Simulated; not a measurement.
# SnTe: a single-point run

Wanted: a converged single-point run for SnTe, and a check of what comes out. The structure is shown as the input types it. The cell is built on a prototype (CsCl type) and needn't be the phase found in nature.

Program: an electronic-structure code. Level of theory: density functional or hybrid calculation with the settings of its input, plane waves (as first typed). These are calculated values, not measurements.

6 further runs of the same task are left out: 1 for a known fault of the program, 5 that didn't finish.

### 1 The system as given

The structure is cubic, space group Pm-3m (No. 221). The conventional cell has a = 3.892 Å, b = 3.892 Å, c = 3.892 Å, α = 90.00°, β = 90.00°, γ = 90.00°. Sn (site symmetry m-3m) has 8 Te at 3.37 Å as nearest neighbours. Around Te (site symmetry m-3m) lie 8 Sn at 3.37 Å.

Structure file:

```cif
data_structure
_symmetry_space_group_name_H-M 'P 1'
_symmetry_Int_Tables_number 1
_cell_length_a 3.8918
_cell_length_b 3.8918
_cell_length_c 3.8918
_cell_angle_alpha 90.000
_cell_angle_beta 90.000
_cell_angle_gamma 90.000
_cell_volume 58.95
loop_
_atom_site_label
_atom_site_type_symbol
_atom_site_fract_x
_atom_site_fract_y
_atom_site_fract_z
_atom_site_occupancy
Sn1 Sn 0.00000 0.00000 0.00000 1
Te1 Te 0.50000 0.50000 0.50000 1
```

### 2 Running it

input.yaml reads:

```yaml
crystal:
  lattice:
    - [3.8918236295, 0.0, 0.0]
    - [0.0, 3.8918236295, 0.0]
    - [0.0, 0.0, 3.8918236295]
  atoms:
    - { symbol: Sn, position: [0.0, 0.0, 0.0] }
    - { symbol: Te, position: [0.5, 0.5, 0.5] }
kpoints:
  mp_grid: { grid: [4, 4, 4] }
hamiltonian:
  xc: pbe
scf:
  occupations: { method: fermi_dirac, width: 0.02 }
  n_extra_bands: 4
  max_iter: 58
output:
  forces: true
  stress: true
  eigenvalues: true
basis:
  ecutwfc: 160
```

The run is started by

```sh
> dft run input.yaml --threads 4 --pin off --max-ram 3686MiB --backend cpu --events-out ev --progress --plain --runs-dir out
```

**Question.** How will this run end, and is anything wrong with its input?

The run converged and reported no error, with warnings (cutoff below recommended). Its log warns: «basis.ecutwfc = 160 eV is below the records' recommended 420 eV ...»

In the input, basis.ecutwfc is 160. The cutoff lies far under what these potentials need. The potentials' recommended cutoff is 420 eV.

Run again and compare: delete basis.ecutwfc (the default then holds).

Run times: of two timed runs behind this (inputs of 2 atoms), the shorter took 0.79 s of wall time and the longer 1.2 s, on 4 threads (processor not recorded). Of these: PBE single point, 1.2 s. The program was a development build.
